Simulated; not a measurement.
Level of theory: DFT PBE, scalar-relativistic, plane waves, PAW. All cells share a 420 eV cutoff and Γ-centred k meshes spaced about 0.3 Å⁻¹ or finer (0.25 for metals, 2π included). Collinear spin where magnetic atoms keep a moment.

All energies are static (0 K, no zero-point motion).

Compare these two cells of Mg4FeO3, each relaxed at this level.

A. (ferromagnetic moments up to 2.6 μB)

```cif
data_structure
_symmetry_space_group_name_H-M 'P4/nmm:1'
_symmetry_Int_Tables_number 129
_cell_length_a 2.9682
_cell_length_b 2.9682
_cell_length_c 21.0884
_cell_angle_alpha 90.000
_cell_angle_beta 90.000
_cell_angle_gamma 90.000
_cell_volume 185.80
loop_
_atom_site_label
_atom_site_type_symbol
_atom_site_symmetry_multiplicity
_atom_site_Wyckoff_symbol
_atom_site_fract_x
_atom_site_fract_y
_atom_site_fract_z
_atom_site_occupancy
Mg1 Mg 2 c 0.00000 0.50000 0.94904 1
Mg2 Mg 2 c 0.50000 0.00000 0.84750 1
Mg3 Mg 2 c 0.00000 0.50000 0.74340 1
Mg4 Mg 2 c 0.00000 0.50000 0.56022 1
Fe1 Fe 2 c 0.50000 0.00000 0.64601 1
O1 O 2 c 0.00000 0.50000 0.84705 1
O2 O 2 c 0.50000 0.00000 0.94913 1
O3 O 2 c 0.50000 0.00000 0.74653 1
```

B. (ferromagnetic moments up to 2.6 μB)

```cif
data_structure
_symmetry_space_group_name_H-M 'P4mm'
_symmetry_Int_Tables_number 99
_cell_length_a 2.9319
_cell_length_b 2.9319
_cell_length_c 12.3359
_cell_angle_alpha 90.000
_cell_angle_beta 90.000
_cell_angle_gamma 90.000
_cell_volume 106.04
loop_
_atom_site_label
_atom_site_type_symbol
_atom_site_symmetry_multiplicity
_atom_site_Wyckoff_symbol
_atom_site_fract_x
_atom_site_fract_y
_atom_site_fract_z
_atom_site_occupancy
Mg1 Mg 1 a 0.00000 0.00000 0.83154 1
Mg2 Mg 1 b 0.50000 0.50000 0.00682 1
Mg3 Mg 1 a 0.00000 0.00000 0.18644 1
Mg4 Mg 1 a 0.00000 0.00000 0.50227 1
Fe1 Fe 1 b 0.50000 0.50000 0.35713 1
O1 O 1 b 0.50000 0.50000 0.83535 1
O2 O 1 a 0.00000 0.00000 0.01322 1
O3 O 1 b 0.50000 0.50000 0.18723 1
```

Question: Which would you expect to be lower, and how large is the difference?

Answer: A is lower, by 92 meV/atom. A has space group P4/nmm (No. 129), 11.6 Å³/atom and no gap on its mesh; B has space group P4mm (No. 99), 13.3 Å³/atom and no gap. Counting O atoms around Fe and Mg (those within 1.25 times the shortest such distance or 1.15 times the sum of covalent radii, 1.27 where that leaves under three; the shortest distance is added where it exceeds 1.18 times the sum of covalent radii; a slash parts the counts of unlike sites), A has Mg 4 from 4.5 Å/5/6, Fe 1 and B has Mg 5/6/8 from 4.4 Å, Fe 1. In A, around Mg on its first site lie 6 O at 2.10–2.15 Å; Fe has 1 O at 2.12 Å and 8 Mg at 2.77–2.94 Å; O on its first site has 6 Mg at 2.10–2.19 Å; 5 more sites not described. In B, Mg on its first site has 4 O at 2.07 Å and 1 O at 2.24 Å; Fe has 1 O at 2.10 Å, 4 Mg at 2.74 Å, 4 Fe at 2.93 Å and 4 Mg at 2.95 Å; around O on its first site lie 5 Mg at 2.07–2.12 Å; 5 more sites not described. Both come from trial cells of a structure search.

No dispersion correction is applied, so the spacing and binding between layers, chains or molecules are poorly described (P4mm), and this can change margins and order among such cells. No Hubbard U is applied to the 3d shell of Fe. The magnetic state reached may not be the lowest. Cells relaxed within their symmetry can be saddle points. Some types were kept out of the candidates beforehand, so the set may lack a known form.

Of two of the runs behind this (PBE cell relaxation; inputs of 8 to 16 atoms), the shorter took 12 min of wall time and the longer 13 min, on one thread of Intel Xeon Platinum 8259CL (Skylake/Cascade Lake). Launch command: `dft run input.yaml --threads 1 --pin off --max-ram 2560MiB --backend cpu --events-out ev --progress --plain --runs-dir out`. The hosts were shared with other jobs. The program was a development build.
